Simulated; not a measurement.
The system is TiAs.

```
Ti As
1.0
     0.00000    2.88157    2.88157
     2.88157    0.00000    2.88157
     2.88157    2.88157    0.00000
Ti As
1 1
Direct
  0.00000 0.00000 0.00000
  0.75000 0.75000 0.75000
```

The cell was built by a generator and needn't be a form met in nature.

- Program: an electronic-structure code
- Task: single point
- Functional: PBE
- Potentials or basis: built-in PAW
- Cutoff: 420 eV (not typed: the program's choice for these potentials)
- k mesh: 8 × 8 × 8
- Occupations: fermi-dirac, width 0.05 eV
- Spin: no spin polarisation

On this cell: pressure 0.0 GPa; largest force zero by symmetry; band gap on the k mesh none (metal or under the smearing width).

The same run follows on a disturbed copy (atoms moved at random, drawn with an rms of 0.05 Å):

```
Ti As
1.0
     0.00000    2.88157    2.88157
     2.88157    0.00000    2.88157
     2.88157    2.88157    0.00000
Ti As
1 1
Direct
  0.99738 0.00468 0.99948
  0.75644 0.75369 0.73124
```

Problem. What does the disturbed cell give?

Solution. The energy (extrapolated to zero smearing) moves by +8.9 meV/atom; pressure 0.2 GPa; largest force 0.570 eV/Å; band gap on the k mesh none (metal or under the smearing width).

Forces on the atoms (eV/Å):
```
Ti  -0.464 -0.245  0.224
As   0.464  0.245 -0.224
```

Stress tensor (GPa, compression positive):
```
 0.11  0.95 -1.05
 0.95  0.22 -2.08
-1.05 -2.08  0.23
```

Timing: of two timed runs behind this (PBE single point; inputs of 2 atoms), the shorter needed 1.4 s of wall time and the longer 9.9 s, on one thread of Intel Xeon at 2.3 GHz. Launch command: `dft run input.yaml --threads 1 --pin off --max-ram 3584MiB --backend cpu --events-out ev --progress --plain --runs-dir out`. The hosts were shared, so the times are rough. The program was a development build.
